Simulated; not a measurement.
# YHg (110): what the settings of a slab run do, part 2 of 2

How much do vacuum, thickness, mesh, cutoff and the like matter for a slab of YHg (110)? Settings are changed run by run, sound or not.

DFT PBE, scalar-relativistic, plane waves, PAW. The steps go on from the part before.

### Step 7. Changed: the slab 1 repeat of the bulk cell thinner

Contents of input.yaml:

```yaml
crystal:
  lattice:
    - [3.7274121582, 0.0, 0.0]
    - [0.0, 5.2713568266, 0.0]
    - [0.0, 0.0, 20.2713568266]
  atoms:
    - { symbol: "Y", position: [0.0, 0.5, 0.3699801678] }
    - { symbol: Hg, position: [0.5, 0.0, 0.3699801678] }
    - { symbol: "Y", position: [0.0, 0.0, 0.5] }
    - { symbol: Hg, position: [0.5, 0.5, 0.5] }
    - { symbol: "Y", position: [0.0, 0.5, 0.6300198322] }
    - { symbol: Hg, position: [0.5, 0.0, 0.6300198322] }
basis:
  ecutwfc: 420
kpoints:
  mp_grid: { grid: [9, 7, 1] }
hamiltonian:
  xc: pbe
scf:
  occupations: { method: gaussian, width: 0.1 }
output:
  forces: true
  stress: true
  eigenvalues: true
  write_density: true
  write_potential: true
  elf: true
  volumetric_format: npy
efield:
  axis: 3
  dipole_correction: true
  ramp_width: 0.04
```

Launch:

```console
$ dft run input.yaml --threads 2 --pin off --max-ram 5632MiB --backend cpu --events-out ev --progress --plain --runs-dir out
```

The log of the run, cut to the lines that bear on the results:

```text
Warning: RAYON_NUM_THREADS=2 ignored (pool sized by the plan → 2); use --threads N
[...]
Pseudopotentials: kind: paw
Pseudopotential: Y, paw, valence charge 11, recommended cutoff 420 eV (normal), Y.paw
Pseudopotential: Hg, paw, valence charge 20, recommended cutoff 420 eV (normal), Hg.paw
Functional definition: PBE
[...]
Crystal: 6 atoms, lattice volume = 398.302 Å³
Basis set: ecut = 420 eV, 7795 PW (Γ), exchange–correlation on 50×72×288 points (8 copies of the dense FFT grid, shifted against one another)
Bands: 56, of which v1, the nominal top of the filled ones, is band 47 counted from 1 (46 counted from 0)
Symmetry: 4 space group operations
k-points: 20 of 63
[...]
SCF iter   1: F=—  HF=-52987.353104 eV  |F-HF|=—  |Δ(HF+E_count)|=         —  Δρ=2.05e-3  dr2=2.63e-2  ethr=1.77e-3  p=0.000 e·Å  D=5.44e-14 V/Å  ΔV_dip=-0.00 eV  dr2_dipole=1.10e-7  V_vac-E_F(+/−)=3.57/3.57 eV  ⟨swp⟩=8.4  Hψ=4637  notcnv=0
[...]
WARN: The output density's exchange-correlation potential varies sharply where the density is thin. Do not read a vacuum level from v_tot or v_xc, or from such a field of the output density. On a cell that repeats whose density bears no net charge and no dipole along the vacuum's axis use [...]
SCF converged after 8 iterations
Free energy (F): -52987.351358 eV
[...]
E sigma→0 (E₀):  -52987.333893 eV
Entropy (-TS):   -0.034929 eV (-5.821 meV/atom)
Fermi energy:    3.044223 eV
Dipole field:    D = 0.000000 V/Å  (p = 0.000001 e·Å, saw-weighted, corrected)
Work function:   Φ+ = 3.6826 eV   Φ− = 3.6827 eV
Levels:          The Fermi level and band energies are counted from a zero that moves with the ramp; work functions are not
[...]
--- Forces (eV/Å), atoms counted from 1 ---
  atom   1  Y      0.00000000     0.00000000     0.06424391
  atom   2  Hg     0.00000000    -0.00000000     0.08932803
  atom   3  Y      0.00000000     0.00000000     0.00000014
  atom   4  Hg     0.00000000    -0.00000000     0.00000008
  atom   5  Y     -0.00000000     0.00000000    -0.06424373
  atom   6  Hg    -0.00000000     0.00000000    -0.08932830
[...]
--- Stress (GPa, compression-positive) ---
       -0.963679      -0.000000      -0.000000
       -0.000000      -1.694114      -0.000000
       -0.000000      -0.000000      -0.325387
  P = ⅓ Tr σ = -0.9944 GPa (-9.944 kbar)
--- Band table (eV; the first three rows and the last of 20) ---
[...]
```

Wall time 28 s (2 threads of Arm Neoverse V1, shared host); peak memory 0.75 GiB.

From the log: work function 3.68 eV.

### Step 8. Try: dipole ramp at c = 0.713

Contents of input.yaml:

```yaml
crystal:
  lattice:
    - [3.7274121582, 0.0, 0.0]
    - [0.0, 5.2713568266, 0.0]
    - [0.0, 0.0, 22.90703524]
  atoms:
    - { symbol: "Y", position: [0.0, 0.5, 0.3274103314] }
    - { symbol: Hg, position: [0.5, 0.0, 0.3274103314] }
    - { symbol: "Y", position: [0.0, 0.0, 0.4424701105] }
    - { symbol: Hg, position: [0.5, 0.5, 0.4424701105] }
    - { symbol: "Y", position: [0.0, 0.5, 0.5575298895] }
    - { symbol: Hg, position: [0.5, 0.0, 0.5575298895] }
    - { symbol: "Y", position: [0.0, 0.0, 0.6725896686] }
    - { symbol: Hg, position: [0.5, 0.5, 0.6725896686] }
basis:
  ecutwfc: 420
kpoints:
  mp_grid: { grid: [9, 7, 1] }
hamiltonian:
  xc: pbe
scf:
  occupations: { method: gaussian, width: 0.1 }
  max_iter: 97
output:
  forces: true
  stress: true
  eigenvalues: true
efield:
  axis: 3
  dipole_correction: true
  ramp_width: 0.04
  ramp_position: 0.713
```

Launch:

```console
$ dft run input.yaml --threads 2 --pin off --max-ram 5632MiB --backend cpu --events-out ev --progress --plain --runs-dir out
```

The log of the run, cut to the lines that bear on the results:

```text
Warning: RAYON_NUM_THREADS=2 ignored (pool sized by the plan → 2); use --threads N
[...]
[... 4 set-up lines as earlier in the session ...]
[...]
Crystal: 8 atoms, lattice volume = 450.089 Å³
Basis set: ecut = 420 eV, 8821 PW (Γ), exchange–correlation on 50×72×320 points (8 copies of the dense FFT grid, shifted against one another)
Bands: 75, of which v1, the nominal top of the filled ones, is band 62 counted from 1 (61 counted from 0)
[... 1 set-up line as earlier in the session ...]
k-points: 20 of 63
[...]
SCF iter   1: F=—  HF=-71175.799061 eV  |F-HF|=—  |Δ(HF+E_count)|=         —  Δρ=3.74e-1  dr2=1.29e4  ethr=1.77e-3  p=12.357 e·Å  D=4.97e0 V/Å  ΔV_dip=-113.80 eV  dr2_dipole=6.91e3  V_vac-E_F(+/−)=-29.32/88.52 eV  ⟨swp⟩=43.1  Hψ=27842  notcnv=0  defer=37
[...]
WARN: efield: at this solve's end the planar-averaged density reaches 1.36e0 e/Å³ inside the ramp window [0.6693, 0.7967] (bound 1e-5 e/Å³); the window's nearer edge stands 0.00 Å from this solve's nearest atom along the axis. Its work functions, free energy, forces, stress, dipole, [...]
Dipole field:    D = 1.196003 V/Å  (p = 2.974879 e·Å, saw-weighted, corrected)
Work function:   Φ+ = -11.9286 eV (in doubt: plateau slope 1.4e1 eV/Å)   Φ− = 20.8650 eV (in doubt: plateau slope 1.6e0 eV/Å)
Levels:          The Fermi level and band energies are counted from a zero that moves with the ramp; work functions are not
Vacuum region:   at the solve's end the planar-averaged density reaches 1.36e0 e/Å³ inside the ramp window [0.6693, 0.7967] (bound 1e-5 e/Å³)
[...]
--- Forces (eV/Å), atoms counted from 1 ---
  atom   1  Y      0.00000000     0.00000000    -0.12301636
  atom   2  Hg    -0.00000000    -0.00000000     0.17996648
  atom   3  Y     -0.00000000     0.00000000     0.01163181
  atom   4  Hg     0.00000000     0.00000000    -0.05205134
  atom   5  Y      0.00000000    -0.00000000    -0.01731150
  atom   6  Hg     0.00000000    -0.00000000    -0.05117244
  atom   7  Y      0.00000000     0.00000000    -9.55042313
  atom   8  Hg     0.00000000    -0.00000000   -13.37396325
[...]
--- Stress (GPa, compression-positive) ---
        0.453103      -0.000000      -0.000000
       -0.000000       0.065254      -0.000000
       -0.000000      -0.000000       8.119250
  P = ⅓ Tr σ = 2.8792 GPa (28.792 kbar)
--- Band table (eV; the first three rows and the last of 20) ---
[...]
```

Wall time 4.3 min (2 threads of Arm Neoverse V1, shared host); peak memory 0.99 GiB.

This gives work function -11.93 eV (top face), 20.86 eV (bottom face); dipole along +c 2.975 e·Å per cell. The log marks the vacuum level as in doubt, so these levels are not sound.

### Step 9. Changed: k mesh 2×2×1

input.yaml, as its differences from that of step 8:

```diff
@@ -17,3 +17,3 @@
 kpoints:
-  mp_grid: { grid: [9, 7, 1] }
+  mp_grid: { grid: [2, 2, 1] }
 hamiltonian:
@@ -22,3 +22,2 @@
   occupations: { method: gaussian, width: 0.1 }
-  max_iter: 97
 output:
@@ -31,2 +30 @@
   ramp_width: 0.04
-  ramp_position: 0.713
```

Launch:

```console
$ dft run input.yaml --threads 2 --pin off --max-ram 5632MiB --backend cpu --events-out ev --progress --plain --runs-dir out
```

The log of the run, cut to the lines that bear on the results:

```text
[...]
SCF converged after 10 iterations
Free energy (F): -70651.544439 eV
[...]
E sigma→0 (E₀):  -70651.506610 eV
Entropy (-TS):   -0.075659 eV (-9.457 meV/atom)
Fermi energy:    4.282668 eV
Dipole field:    D = -0.000009 V/Å  (p = -0.000023 e·Å, saw-weighted, corrected)
Work function:   Φ+ = 3.5189 eV   Φ− = 3.5187 eV
Levels:          The Fermi level and band energies are counted from a zero that moves with the ramp; work functions are not
[...]
--- Forces (eV/Å), atoms counted from 1 ---
  atom   1  Y      0.00000000    -0.00000000    -0.03011061
  atom   2  Hg    -0.00000000    -0.00000000     0.31543364
  atom   3  Y      0.00000000     0.00000000    -0.30027465
  atom   4  Hg     0.00000000    -0.00000000    -0.09728833
  atom   5  Y     -0.00000000    -0.00000000     0.30027342
  atom   6  Hg    -0.00000000     0.00000000     0.09728877
  atom   7  Y     -0.00000000     0.00000000     0.03011400
  atom   8  Hg     0.00000000     0.00000000    -0.31543242
[...]
--- Stress (GPa, compression-positive) ---
       -2.574306       0.000000       0.000000
        0.000000      -0.224098       0.000000
        0.000000       0.000000      -0.430448
  P = ⅓ Tr σ = -1.0763 GPa (-10.763 kbar)
--- Band table (eV) ---
[...]
```

Wall time 4.5 s (2 threads of Arm Neoverse V1, shared host); peak memory 0.74 GiB.

This gives work function 3.52 eV.

### Step 10. Try: occupations gaussian 0.01 eV

input.yaml, as its differences from that of step 9:

```diff
@@ -17,3 +17,3 @@
 kpoints:
-  mp_grid: { grid: [2, 2, 1] }
+  mp_grid: { grid: [9, 7, 1] }
 hamiltonian:
@@ -21,3 +21,4 @@
 scf:
-  occupations: { method: gaussian, width: 0.1 }
+  occupations: { method: gaussian, width: 0.01 }
+  max_iter: 88
 output:
```

Launch:

```console
$ dft run input.yaml --threads 2 --pin off --max-ram 5632MiB --backend cpu --events-out ev --progress --plain --runs-dir out
```

The log of the run, cut to the lines that bear on the results:

```text
[...]
SCF converged after 8 iterations
Free energy (F): -70650.467259 eV
[...]
E sigma→0 (E₀):  -70650.467084 eV
Entropy (-TS):   -0.000350 eV (-0.044 meV/atom)
Fermi energy:    4.288841 eV
Dipole field:    D = -0.000001 V/Å  (p = -0.000003 e·Å, saw-weighted, corrected)
Work function:   Φ+ = 3.6083 eV   Φ− = 3.6083 eV
Levels:          The Fermi level and band energies are counted from a zero that moves with the ramp; work functions are not
[...]
--- Forces (eV/Å), atoms counted from 1 ---
  atom   1  Y     -0.00000000     0.00000000     0.04292997
  atom   2  Hg    -0.00000000     0.00000000     0.01757072
  atom   3  Y     -0.00000000     0.00000000     0.04374699
  atom   4  Hg     0.00000000     0.00000000    -0.01937350
  atom   5  Y      0.00000000    -0.00000000    -0.04374716
  atom   6  Hg    -0.00000000    -0.00000000     0.01937372
  atom   7  Y      0.00000000    -0.00000000    -0.04292954
  atom   8  Hg     0.00000000    -0.00000000    -0.01757022
[...]
--- Stress (GPa, compression-positive) ---
       -1.028867      -0.000000       0.000000
       -0.000000      -1.511750      -0.000000
        0.000000      -0.000000      -0.193356
  P = ⅓ Tr σ = -0.9113 GPa (-9.113 kbar)
--- Band table (eV; the first three rows and the last of 20) ---
[...]
```

It took 33 s on 2 threads of Arm Neoverse V1, shared host; peak memory 0.94 GiB.

Read from this run: work function 3.61 eV.

### Step 11. What each setting did

The summary covers parts 1 to 2.

| change | outcome | SCF cycles | time | ΔE (meV/atom) | Δγ (J/m²) | Δφ, top face (eV) | largest force (eV/Å) |
| --- | --- | --- | --- | --- | --- | --- | --- |
| base run | converged | 9 | 48 s | 0 | 0 | 0 | 0.081 |
| k mesh 9×7×3 | converged | 9 | 76 s | 0.0 | 0.000 | 0.00 | 0.081 |
| the slab 1 repeat of the bulk cell thicker | converged | 8 | 81 s | -61.6 | -0.023 | +0.04 | 0.145 |
| at most 2 SCF cycles | not converged | 2 | 30 s |  |  |  |  |
| cutoff 700 eV | converged | 9 | 73 s | -1.2 |  | 0.00 | 0.081 |
| vacuum of 22 Å | converged | 9 | 65 s | 0.0 | 0.000 | 0.00 | 0.081 |
| the slab 1 repeat of the bulk cell thinner | converged | 8 | 28 s | +85.9 | -0.018 | +0.08 | 0.089 |
| dipole ramp at c = 0.713 | converged with warnings | 21 | 4.3 min | +696.3 | +2.271 | -15.53 | 13.374 |
| k mesh 2×2×1 | converged | 10 | 4.5 s | -130.1 | -0.424 | -0.08 | 0.315 |
| occupations gaussian 0.01 eV | converged | 8 | 33 s | -0.2 | -0.001 | 0.00 | 0.044 |

Changes count from the base run, and γ keeps the base's bulk energy; total energies of different functionals are not compared. No result came from: at most 2 SCF cycles. The surface energy moves most with dipole ramp at c = 0.713 (+2.271 J/m²). The work function is most disturbed by dipole ramp at c = 0.713 (-15.53 eV). A run that converges on a poor setting still gives a wrong number; convergence of the SCF says nothing on that.
